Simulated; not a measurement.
Computed with DFT PBE, scalar-relativistic, plane waves, PAW. All cells share a 420 eV cutoff and Γ-centred k meshes spaced at most about 0.3 Å⁻¹ (about 0.25 or finer for metals, 2π included). No spin polarisation.

The zero of energy is the elements' standard structures at the same level (N₂ as a molecule); no fitted shifts are applied.

All energies are static (0 K, no zero-point motion). Larger cells and other orderings weren't all tried, so the list isn't exhaustive. The cell is a metal run without spin; a magnetic state may lie lower.

A search for Sc4SiN gave 6 distinct relaxed structures. Coordination counts Sc or Si atoms around N (for each partner element, those within 1.25 times its shortest distance or 1.15 times the sum of covalent radii, where it is the nearest in units of that sum or under 1.3; the shortest distance is added where it is long for a bond). Cells relaxed within their symmetry can be saddle points.

Question: Which structure of Sc4SiN came out lowest?

Answer: The one with space group P4/mmm (No. 123), reached from: Hf4AgPd type (P4/mmm). It has a = 2.950 Å, c = 11.814 Å, 17.1 Å³/atom, no gap on the mesh. Around Sc on its first site lie 4 N at 2.45 Å, 1 Sc at 2.57 Å, 4 Sc at 2.95 Å and 4 Sc at 3.45 Å; Sc on its second site has 4 Si at 2.81 Å, 4 Sc at 2.95 Å and 4 Sc at 3.45 Å; Si has 8 Sc at 2.81 Å and 4 Si at 2.95 Å; around N lie 8 Sc at 2.45 Å and 4 N at 2.95 Å. Its energy over the elements is −0.47 eV/atom. Whether it is stable depends on the other phases of the system, which aren't compared here. An observed structure of this formula, if there is one, may be missing.

```yaml
crystal:
  lattice:
    - [2.94986, 0.00000, 0.00000]
    - [0.00000, 2.94986, 0.00000]
    - [0.00000, 0.00000, 11.81432]
  atoms:
    - { symbol: Sc, position: [0.50000, 0.50000, 0.10875] }
    - { symbol: Sc, position: [0.00000, 0.00000, 0.65895] }
    - { symbol: Sc, position: [0.00000, 0.00000, 0.34105] }
    - { symbol: Sc, position: [0.50000, 0.50000, 0.89125] }
    - { symbol: Si, position: [0.50000, 0.50000, 0.50000] }
    - { symbol: N, position: [0.00000, 0.00000, 0.00000] }
```

Question: How much higher is the F-43m structure with 28.7 Å³/atom and coordination N 4 (reached from: KClO4 type (F-43m))?

Answer: 0.72 eV/atom. It has no gap on its mesh.

Question: How much higher is the P6/mmm structure with 17.4 Å³/atom and coordination N 12 from 3.0 Å (reached from: TaVB4 type (P6/mmm))?

Answer: 1.15 eV/atom. It has no gap on its mesh.

Some types were kept out of the candidates beforehand, so the set may lack a known form.
